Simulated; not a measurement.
Level of theory: DFT PBE, scalar-relativistic, plane waves, PAW. All cells share a 420 eV cutoff and Γ-centred k meshes spaced at most about 0.3 Å⁻¹ (about 0.25 or finer for metals, 2π included). No spin polarisation.

Temperature and zero-point effects are left out.

Compare these two cells of Si4C, each relaxed at this level.

1.

```
Si C
1.0
    -1.76738    1.76738   12.76915
     1.76738   -1.76738   12.76915
     1.76738    1.76738  -12.76915
Si C
8 2
Direct
  0.53917 0.03917 0.50000
  0.59683 0.59683 0.00000
  0.15317 0.65317 0.50000
  0.21083 0.21083 0.00000
  0.78917 0.78917 0.00000
  0.34683 0.84683 0.50000
  0.40317 0.40317 0.00000
  0.96083 0.46083 0.50000
  0.75000 0.25000 0.50000
  0.00000 0.00000 0.00000
```

2.

```
Si C
1.0
    -3.97096    3.97096    2.52528
     3.97096   -3.97096    2.52528
     3.97096    3.97096   -2.52528
Si C
8 2
Direct
  0.45168 0.85669 0.22836
  0.14331 0.37167 0.59499
  0.12166 0.02667 0.72836
  0.62833 0.22333 0.77164
  0.60669 0.87833 0.90501
  0.77667 0.54832 0.40501
  0.29832 0.39331 0.27164
  0.97333 0.70168 0.09499
  0.75000 0.25000 0.50000
  0.00000 0.00000 0.00000
```

Question: Which would you expect to be lower, and how large is the difference?

Answer: Cell 2 is lower, by 172 meV/atom. Cell 1 has Si and C ordered on diamond sites, space group I4_1/amd (No. 141), 16.0 Å³/atom and no gap on its mesh; cell 2 has Si and C ordered on diamond sites, space group I4_1/a (No. 88), 15.9 Å³/atom and a gap of 0.83 eV. Counting Si atoms around C (those within 1.25 times the shortest such distance or 1.15 times the sum of covalent radii), cell 1 and cell 2 both have C 4. Cell 1 holds Si–Si nets (shortest 2.28 Å); cell 2 holds Si–Si bonds in all directions (shortest 2.34 Å). Even the lower one lies +0.10 eV/atom against the reference forms of the elements (uncorrected), so neither is stable at this level. Both come from invented guesses.

Kohn–Sham gaps at this level usually fall short of measured ones. Cells relaxed within their symmetry can be saddle points.
